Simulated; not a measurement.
Level of theory: DFT PBE, scalar-relativistic, plane waves, PAW. All cells share a 420 eV cutoff and Γ-centred k meshes spaced at most about 0.3 Å⁻¹ (about 0.25 or finer for metals, 2π included). No spin polarisation in the final relaxations.

All energies are static (0 K, no zero-point motion).

Two relaxed structures of InSbO2:

A.

```xyz
4
Lattice="1.6741 0.9666 6.8164 -1.6741 0.9666 6.8164 0.0000 -1.9331 6.8164" Properties=species:S:1:pos:R:3 pbc="T T T"
In    0.0000    0.0000   10.2246
Sb    0.0000    0.0000    0.0000
O     0.0000    0.0000    2.2956
O     0.0000    0.0000   18.1536
```

B.

```xyz
8
Lattice="5.3112 0.0000 0.0000 -0.9940 5.8836 0.0000 -2.4574 -1.3158 5.7030" Properties=species:S:1:pos:R:3 pbc="T T T"
In    3.4691   -0.4650    3.4502
In    1.7794    1.6950    2.4717
Sb   -0.2089    3.1852    4.8516
Sb    4.0086    1.5600    0.6546
O     0.0225   -0.9834    4.2951
O     2.9432    5.4127    0.8439
O    -0.3103    1.5702    2.3972
O     1.5435    3.3544    3.8478
```

Task: Which is lower in energy, and by how much?

Result: A is lower, by 164 meV/atom. A has the delafossite type, space group R-3m (No. 166), 16.5 Å³/atom and no gap on its mesh; B has space group P1 (No. 1), 22.3 Å³/atom and a gap of 0.62 eV. Counting O atoms around In and Sb (those within 1.25 times the shortest such distance or 1.15 times the sum of covalent radii; a slash parts the counts of unlike sites), A has In 6, Sb 2 and B has In 2, Sb 2/3. The denser one is the lower, and pressure would at first widen the difference. In A, In is surrounded by 6 O at 2.23 Å; Sb has 2 O at 2.30 Å; around O lie 3 In at 2.23 Å and 1 Sb at 2.30 Å. In B, In on its first site is surrounded by 1 O at 2.11 Å and 1 O at 2.30 Å; Sb on its first site is surrounded by 3 O at 1.96–2.05 Å; O on its first site has 1 Sb at 1.96 Å and 1 In at 2.11 Å; 5 more sites not described. Both come from invented guesses.

Spin–orbit coupling, which can matter for Sb, is left out. Kohn–Sham gaps at this level usually fall short of measured ones. The missing spin–orbit coupling can work the other way here. Cells relaxed within their symmetry can be saddle points.

Run times: of two of the runs behind this (PBE cell relaxation; inputs of 4 to 8 atoms), the shorter took 2.5 min of wall time and the longer 4.2 min, on one thread of AMD EPYC 9R45 (Zen 5). Launch command: `dft run input.yaml --threads 1 --pin off --max-ram 2560MiB --backend cpu --events-out ev --progress --plain --runs-dir out`. The hosts were shared, so the times are rough. The program was a development build.
